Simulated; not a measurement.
Input and command of a calculation (plane waves; scalar-relativistic PAW potentials unless the input names others):

```yaml
crystal:
  lattice:
    - [2.8571827856, 0.0, 0.0]
    - [-1.4285913928, 2.4743928756, 0.0]
    - [0.0, 0.0, 30.0]
  atoms:
    - { symbol: W, position: [0.3333333333, 0.6666666667, 0.5443439745] }
    - { symbol: W, position: [0.6666666667, 0.3333333333, 0.4556560255] }
    - { symbol: C, position: [0.0, 0.0, 0.5] }
  periodic: [true, true, false]
basis:
  ecutwfc: 500
kpoints:
  mp_grid: { grid: [18, 18, 1] }
hamiltonian:
  xc: r2scan
scf:
  occupations: { method: methfessel_paxton, width: 1.0 }
  max_iter: 75
output:
  forces: true
  eigenvalues: true
  stress: true
```

```bash
dft run input.yaml --threads 1 --pin off --max-ram 2560MiB --backend cpu --events-out ev --progress --plain --runs-dir out
```

Abridged log:
```
Basis set: ecut = 500 eV, 5365 PW (Γ), exchange–correlation on 96×96×900 points (64 copies of the dense FFT grid, shifted against one another)
Bands: 26, of which v1, the nominal top of the filled ones, is band 16 counted from 1 (15 counted from 0)
Symmetry: 12 space group operations
k-points: 37 of 324
SCF iter   1: F=—  HF=-21042.846145 eV  |F-HF|=—  |Δ(HF+E_count)|=         —  Δρ=5.25e-3  dr2=9.29e-2  dr2_τ=2.21e-1  ethr=1.77e-3  ⟨swp⟩=10.4  Hψ=7706  notcnv=0
SCF iter   2: F=—  HF=-21042.939883 eV  |F-HF|=—  |Δ(HF+E_count)|=   9.37e-2  S|Δr|=    0.00e0  Δρ=3.00e-3  dr2=4.04e-2  dr2_τ=4.07e-3  ethr=2.90e-4  ⟨swp⟩=3.5  Hψ=2202  notcnv=0
SCF iter   3: F=—  HF=-21042.934167 eV  |F-HF|=—  |Δ(HF+E_count)|=   5.72e-3  S|Δr|=    0.00e0  Δρ=7.26e-4  dr2=2.68e-3  dr2_τ=1.92e-4  ethr=1.26e-4  ⟨swp⟩=3.2  Hψ=1613  notcnv=0
SCF iter   4: F=—  HF=-21042.934567 eV  |F-HF|=—  |Δ(HF+E_count)|=   4.00e-4  S|Δr|=    0.00e0  Δρ=2.61e-4  dr2=1.86e-4  dr2_τ=2.75e-5  ethr=8.38e-6  ⟨swp⟩=3.9  Hψ=2155  notcnv=0
SCF iter   5: F=—  HF=-21042.934560 eV  |F-HF|=—  |Δ(HF+E_count)|=   6.79e-6  S|Δr|=    0.00e0  Δρ=5.23e-5  dr2=4.11e-6  dr2_τ=7.46e-7  ethr=5.81e-7  ⟨swp⟩=3.7  Hψ=2018  notcnv=0
SCF iter   6: F=—  HF=-21042.934402 eV  |F-HF|=—  |Δ(HF+E_count)|=   1.58e-4  S|Δr|=    0.00e0  Δρ=1.36e-5  dr2=4.61e-7  dr2_τ=3.02e-8  ethr=1.28e-8  ⟨swp⟩=4.0  Hψ=2317  notcnv=0
SCF iter   7: F=-21042.934402 eV  HF=-21042.934402 eV  |F-HF|=4.11e-9  |Δ(HF+E_count)|=   1.99e-7  S|Δr|=    0.00e0  Δρ=3.12e-6  dr2=2.12e-8  dr2_τ=2.48e-9  ethr=3.13e-10  ⟨swp⟩=24.2  Hψ=8982  notcnv=0
SCF 1 converged in 7 iterations: F = -21042.934402 eV  dr2 = 2.12e-8
SCF converged after 7 iterations
Stability not checked: this state was not tested for a lower state beside it, because cold or Methfessel-Paxton smearing, or corrected tetrahedra, fill the levels in a way that the test cannot read (fill_not_monotonic; see scf.lower_state_search)
Free energy (F): -21042.934402 eV
Harris-Foulkes:  -21042.934402 eV  (|F-HF|=4.11e-9)
Internal energy: -21043.139951 eV  (E = F + TS)
E sigma→0 (E₀):  -21042.985789 eV
Entropy (-TS):   0.205549 eV (68.516 meV/atom)
Fermi energy:    -5.216326 eV
--- Forces (eV/Å), atoms counted from 1 ---
  atom   1  W      0.00000000     0.00000000    -0.30388422
  atom   2  W      0.00000000     0.00000000     0.30388422
  atom   3  C      0.00000000     0.00000000     0.00000000
--- 2D stress c σ (N/m, compression-positive) ---
       -0.503518       0.000000       0.000000
        0.000000      -0.503518       0.000000
        0.000000       0.000000       0.000000
  P = ½ c Tr σ = -0.5035 N/m
  ° read free of the cell's end (the report's vacuum.weakly_bound_levels)
```

**Question.** What is wrong with this input?

**Answer.** The fault is a smearing of electronvolts (scf.occupations: {"method": "gaussian", "width": 0.1} → {"method": "methfessel_paxton", "width": 1.0}, the first being the value of the sound run). Setting it back cures it. The run converged all the same, with an energy at zero smearing 15.19 meV/atom above the reference's, largest force 0.304 eV/Å, no gap on the mesh, so convergence alone doesn't show that an input is right. A reference run from the same start on usual settings converged with largest force 0.061 eV/Å, no gap on the mesh.

It took 61 s on 1 thread of Intel(R) Xeon(R) Processor @ 2.50GHz (Skylake/Cascade Lake), with other jobs on the host, peak memory 1.1 GiB.